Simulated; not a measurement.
Molecular dynamics of HOs12N

Input file:

```yaml
crystal:
  lattice:
    - [5.48, 0.0, 0.0]
    - [2.74, 4.745819, 0.0]
    - [0.0, 0.0, 16.32646]
  atoms:
    - { symbol: Os, position: [0.0, 0.0, 0.0612503] }
    - { symbol: Os, position: [0.5, 0.0, 0.0612503] }
    - { symbol: Os, position: [0.0, 0.5, 0.0612503] }
    - { symbol: Os, position: [0.5, 0.5, 0.0612503] }
    - { symbol: Os, position: [-0.16664101, 0.33332391, 0.18728235] }
    - { symbol: Os, position: [0.33130802, 0.33742507, 0.19122718] }
    - { symbol: Os, position: [-0.16254718, 0.83127931, 0.19123744] }
    - { symbol: Os, position: [0.33130991, 0.83127988, 0.19122677] }
    - { symbol: Os, position: [0.01109033, -0.02206795, 0.32321396] }
    - { symbol: Os, position: [0.5000201, 8.8e-07, 0.31778997] }
    - { symbol: Os, position: [0.01107575, 0.51101429, 0.32321243] }
    - { symbol: Os, position: [0.47796739, 0.51104206, 0.32321576] }
    - { symbol: "N", position: [-0.16660039, 0.33333575, 0.39415638] }
    - { symbol: H, position: [-0.16642252, 0.3333284, 0.45677245] }
basis:
  ecutwfc: 420.0
kpoints:
  mp_grid: { grid: [2, 2, 1] }
hamiltonian:
  xc: pbe
scf:
  occupations: { method: fermi_dirac, width: 0.15 }
  lower_state_search: "off"
md:
  timestep: 0.75
  n_steps: 270
  ensemble: nve
  temperature: 2400.0
  initial_velocities: maxwell_boltzmann
  seed: 258605
  constraints: [{ sites: [0, 1, 2, 3] }]
```

Launched with:

```bash
$ dft run input.yaml --threads 2 --pin off --max-ram 5120MiB --backend cpu --events-out ev --progress --plain --runs-dir out
```

It starts from a relaxed structure.

Output, in part (step lines):

```
md step     0: t =     0.00 fs  T =  2400.0 K  F+E_penalty+E_count = -137007.34910999 eV  E_kin = 3.102240 eV  conserved = -137004.24687002 eV  (10 SCF iters)
md step     1: t =     0.75 fs  T =  2386.4 K  F+E_penalty+E_count = -137007.33009905 eV  E_kin = 3.084603 eV  conserved = -137004.24549564 eV  (8 SCF iters)
md step     2: t =     1.50 fs  T =  2356.9 K  F+E_penalty+E_count = -137007.29003230 eV  E_kin = 3.046544 eV  conserved = -137004.24348858 eV  (8 SCF iters)
md step     3: t =     2.25 fs  T =  2330.6 K  F+E_penalty+E_count = -137007.25578031 eV  E_kin = 3.012518 eV  conserved = -137004.24326280 eV  (8 SCF iters)
md step     4: t =     3.00 fs  T =  2309.8 K  F+E_penalty+E_count = -137007.23048951 eV  E_kin = 2.985645 eV  conserved = -137004.24484449 eV  (8 SCF iters)
md step     5: t =     3.75 fs  T =  2279.9 K  F+E_penalty+E_count = -137007.19294626 eV  E_kin = 2.947046 eV  conserved = -137004.24589991 eV  (5 SCF iters)
md step     6: t =     4.50 fs  T =  2230.4 K  F+E_penalty+E_count = -137007.12845393 eV  E_kin = 2.883067 eV  conserved = -137004.24538699 eV  (4 SCF iters)
md step     7: t =     5.25 fs  T =  2166.5 K  F+E_penalty+E_count = -137007.04454807 eV  E_kin = 2.800453 eV  conserved = -137004.24409482 eV  (5 SCF iters)
[... lines left out ...]
md step   269: t =   201.75 fs  T =  1123.7 K  F+E_penalty+E_count = -137005.69659397 eV  E_kin = 1.452510 eV  conserved = -137004.24408416 eV  (4 SCF iters)
md step   270: t =   202.50 fs  T =  1089.0 K  F+E_penalty+E_count = -137005.65067490 eV  E_kin = 1.407685 eV  conserved = -137004.24299025 eV  (7 SCF iters)
```

The steps, from the saved trajectory:

```
time (fs)  T (K)  potential energy less start (eV)  conserved less start (meV/atom)
        0   2400                             0.000                             0.00
     6.75   2051                             0.455                             0.30
     13.5   1749                             0.842                             0.07
    20.25   1502                             1.163                             0.17
       27   1228                             1.519                             0.28
    33.75   1011                             1.796                             0.10
     40.5    783                             2.094                             0.31
    47.25    800                             2.071                             0.24
       54   1038                             1.762                             0.14
    60.75   1148                             1.623                             0.31
     67.5   1063                             1.730                             0.14
    74.25   1028                             1.777                             0.21
       81   1106                             1.676                             0.29
    87.75   1148                             1.619                             0.06
     94.5   1066                             1.728                             0.27
   101.25   1032                             1.771                             0.17
      108    967                             1.853                             0.06
   114.75    818                             2.049                             0.30
    121.5    752                             2.131                             0.06
   128.25    741                             2.147                             0.17
      135    830                             2.033                             0.26
   141.75    949                             1.877                             0.08
    148.5    983                             1.836                             0.28
   155.25    956                             1.869                             0.21
      162    854                             2.000                             0.16
   168.75    881                             1.969                             0.36
    175.5   1197                             1.557                             0.16
   182.25   1333                             1.382                             0.20
      189   1279                             1.453                             0.30
   195.75   1243                             1.496                             0.10
    202.5   1089                             1.698                             0.28
```

The run went to its last step. The conserved energy stayed within 0.36 meV per atom of its start (net change 0.28 meV per atom), so the integration is sound. A run of 0.2 ps of so small a system gives no equilibrium averages. Limits of this set-up: coarse k mesh, thin slab, slab without dipole correction.

Mean squared displacements from the first frame to the last: Os 0.06 Å², N 0.39 Å², H 0.30 Å².

Last frame:

```xyz
14
Lattice="5.4800 0.0000 0.0000 2.7400 4.7458 0.0000 0.0000 0.0000 16.3265" Properties=species:S:1:pos:R:3
Os 0.000 0.000 1.000
Os 2.740 0.000 1.000
Os 1.370 2.373 1.000
Os 4.110 2.373 1.000
Os -0.017 1.788 3.075
Os 2.809 1.712 3.141
Os 1.401 4.133 3.284
Os 4.271 4.166 3.328
Os 0.197 0.125 5.322
Os 2.912 0.315 5.299
Os 1.663 2.669 5.423
Os 4.177 2.612 5.274
N 0.207 2.169 6.524
H 0.208 2.067 7.600
```

Time of the run: 18 min on 2 threads of Intel(R) Xeon(R) Platinum 8259CL CPU @ 2.50GHz (Skylake/Cascade Lake), on a shared host, peak memory 1.1 GiB.
